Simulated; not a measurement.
ZrP₂H₂O₈ — 17O NMR of the central transition

Cell: a measured structure from the Crystallography Open Database (COD) whose atoms were relaxed with PBE, the cell held.

Space group I4_1cd (No. 110); a = 11.2550, c = 10.7500 Å.

```csv
site,Wyckoff,site symmetry,x,y,z
Zr,8a,2..,0.0000,0.0000,0.0086
H,16b,1,0.2418,0.2040,0.6584
P,16b,1,0.1979,0.0376,0.7547
O21,16b,1,0.2155,0.1785,0.7416
O29,16b,1,0.1292,0.0252,0.8760
O37,16b,1,0.4750,0.6820,0.5137
O45,16b,1,0.3698,0.4887,0.6431
```

One atom of each set is listed; the run and its k-mesh use a cell of 52 atoms with edges of 9.60, 9.60, 9.60 Å.

Method: Kohn–Sham DFT, r2SCAN, plane waves and PAW, scalar-relativistic, 500 eV cutoff, Γ-centred 3×3×3 k-points, Fermi–Dirac smearing 0.02 eV.

17O has I = 5/2 and Q = -25.58 mb (Pyykkö 2018); at 7.05 T its Larmor frequency is ν₀ = 40.7 MHz. Only the quadrupole interaction is simulated: positions count from each site's isotropic chemical shift, and shift anisotropy, dipolar and J coupling are left out.

(1) What does the 17O spectrum (static powder) show for each site?

Results:

(1) 

```tsv
site	first shell	C_Q (MHz)	η	P_Q (MHz)	δ_QIS (ppm)	breadth (kHz)
O21	1 H at 0.98 Å, 1 P at 1.60 Å, angle 114°; also 1 H at 2.01 Å	8.00	1.00	9.24	-309	94.4
O29	1 P at 1.52 Å, 1 Zr at 2.06 Å, angle 165°	-5.88	0.06	5.88	-125	27.9
O37	1 P at 1.53 Å, 1 Zr at 2.07 Å, angle 144°	-5.70	0.12	5.72	-118	27.5
O45	1 P at 1.52 Å, 1 Zr at 2.06 Å, angle 152°	-5.76	0.10	5.77	-120	27.6
```

δ_QIS = −(ν_Q²/30ν₀²)[I(I+1) − 3/4](1 + η²/3) × 10⁶ ppm with ν_Q = 3|C_Q|/[2I(2I−1)]; it falls as 1/B₀² in ppm, and the breadth as 1/B₀ in kHz.

At O29, O37 and O45 V_zz points along the shorter of its two bonds, to P (within 3°) in each case.

The largest force is 0.6 eV/Å, so the atoms aren't at the calculated equilibrium and relaxing them would move these values. Without spin–orbit coupling (the program notes it for Zr) the gradients can shift by some per cent, and by up to a factor of two, as the program warns. The entry's hydrogen positions were far off; the other atoms hardly move on relaxation.

The run took 5.9 min of wall time (5.9 min of CPU time) and 2.6 GiB at its peak, on 1 thread of Arm Neoverse V1 (aarch64; 8 cores open to the job, memory cap 3.0 GiB, no GPU), a shared host with a load of 0.7 a core.
